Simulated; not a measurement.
An input:

```yaml
crystal:
  lattice:
    - [4.6549393048, 0.0, 0.0]
    - [-2.3274696524, 4.031295691, 0.0]
    - [0.0, 0.0, 7.6015158847]
  atoms:
    - { symbol: K, position: [0.3333333333, 0.6666666667, 0.25] }
    - { symbol: K, position: [0.6666666667, 0.3333333333, 0.75] }
hamiltonian:
  xc: pbesol
  pseudopotentials:
    kind: paw
    paw:
      K: "pseudopotentials/K.paw"
basis:
  ecutwfc: 420
  fft_grid_basis: typed
kpoints:
  mp_grid: { grid: [13, 13, 7], shift: [0, 0, 0] }
magnetization:
  spin_polarized: false
scf:
  occupations: { method: fermi_dirac, width: 0.1 }
```

Output

```
Warning: the record states the generating functional pbe (its physics header spells it `PBE`), which answers neither for hamiltonian.xc's functional nor for the pbesol family's — results may be inconsistent (PPs are generated against a specific XC)
Engine: dft, aarch64-unknown-linux-gnu
Pseudopotentials: kind: paw
Pseudopotential: K, paw, valence charge 9, recommended cutoff 420 eV (normal) 
Functional definition: PBEsol
  exchange = pbesol_x
  correlation = pbesol_c
Crystal: 2 atoms, lattice volume = 142.646 Å³
Basis set: ecut = 420 eV, 2779 PW (Γ)
Bands: 13, of which v1, the nominal top of the filled ones, is band 9 counted from 1 (8 counted from 0)
Symmetry: 24 space group operations
Space group: P63/mmc (ITA 194), of the structure as read, at distance tolerance 5.2e-5 Å
k-points: 84 of 1183
Non-local potential: K, projectors of the file, l = 0: 3, l = 1: 2, l = 2: 2
PAW form: soft (Blöchl's): semilocal exchange-correlation on the pseudo side does not see the compensation charge
PAW frozen core: K, regenerated for the run's functional, and the local potential with it (the file was generated under x = pbe(κ = 0.804, μ = 0.2195149727645171), c = pbe(β = 0.06672455060314922))
PAW one-centre angular grid: K, 110 points (default); XC on 64 Gauss nodes
Initial density: superposition of atomic densities (neutral atoms: chi_scale 0, normalization atom), corrected by the library's trained network
Initial wavefunctions: pseudopotential atomic-orbital guess
Functional: x = pbesol(κ = 0.804, μ = 0.12345679012345678), c = pbesol(β = 0.046)
SCF iter   1: F=—  HF=-3032.082923 eV  |F-HF|=—  |Δ(HF+E_count)|=         —  Δρ=1.21e-3  dr2=1.06e-3  ethr=1.77e-3  ⟨swp⟩=6.3  Hψ=7212  notcnv=0
SCF iter   2: F=—  HF=-3032.081832 eV  |F-HF|=—  |Δ(HF+E_count)|=   1.09e-3  Δρ=5.40e-4  dr2=1.91e-4  ethr=5.90e-6  ⟨swp⟩=2.2  Hψ=2487  notcnv=0
SCF iter   3: F=—  HF=-3032.081839 eV  |F-HF|=—  |Δ(HF+E_count)|=   6.70e-6  Δρ=1.50e-4  dr2=4.33e-5  ethr=1.06e-6  ⟨swp⟩=1.2  Hψ=1172  notcnv=0
SCF iter   4: F=—  HF=-3032.081843 eV  |F-HF|=—  |Δ(HF+E_count)|=   4.83e-6  Δρ=5.05e-5  dr2=7.92e-6  ethr=2.40e-7  ⟨swp⟩=1.9  Hψ=1520  notcnv=0
iter 5 did not close the SCF: its close was put off for the readings that it lacked (scf_convergence_deferred on its scf_iter line)
SCF iter   5: F=-3032.081844 eV  HF=-3032.081844 eV  |F-HF|=1.61e-8  |Δ(HF+E_count)|=   5.21e-7  Δρ=8.11e-6  dr2=7.98e-8  ethr=4.40e-8  ⟨swp⟩=1.0  Hψ=1092  notcnv=0
SCF iter   6: F=-3032.081844 eV  HF=-3032.081844 eV  |F-HF|=1.45e-10  |Δ(HF+E_count)|=   4.29e-8  Δρ=1.12e-6  dr2=2.10e-9  ethr=4.43e-10  ⟨swp⟩=1.0  Hψ=3291  notcnv=0
SCF 1 converged in 6 iterations: F = -3032.081844 eV  dr2 = 2.10e-9
SCF converged after 6 iterations
Free energy (F): -3032.081844 eV
Harris-Foulkes:  -3032.081844 eV  (|F-HF|=1.45e-10)
Internal energy: -3032.030416 eV  (E = F + TS)
E sigma→0 (E₀):  -3032.056130 eV
Entropy (-TS):   -0.051428 eV (-25.714 meV/atom)
Fermi energy:    1.838335 eV
--- Per-component energies (eV) ---
  E_band       = -282.544488
  E_kinetic    = 503.935387
  E_local      = -1495.949036  (includes V_loc(G=0)·N_el)
  E_nonlocal   = 27.653772
  E_hartree    = 532.014908
  E_xc         = -263.972264
  E_vxc        = -323.375448  (∫ρ·V_xc dr)
  E_paw        = -1523.629307  (= ΣΔE_a)
  E_vpaw       = -58.837509  (= ΣTr[D̂ρ^β])
  E_aug_tail   = -0.000006  (compensation charges beyond the density's cutoff)
  E_ewald      = -812.299641
  E_core_change = 0.215770  (= ΣΔE_core)
  E_smearing   = -0.051428  (= −TS)
  E_closure    = 0.000000  (closes the sum)
  Σ components = -3032.081844   (vs F -3032.081844, Δ=0.00e0)
```

Time and hardware: the run behind this (2 atoms in its input) needed 3.2 s of wall time on 2 threads of Arm Neoverse V1. The host was shared, and the program was a development build.
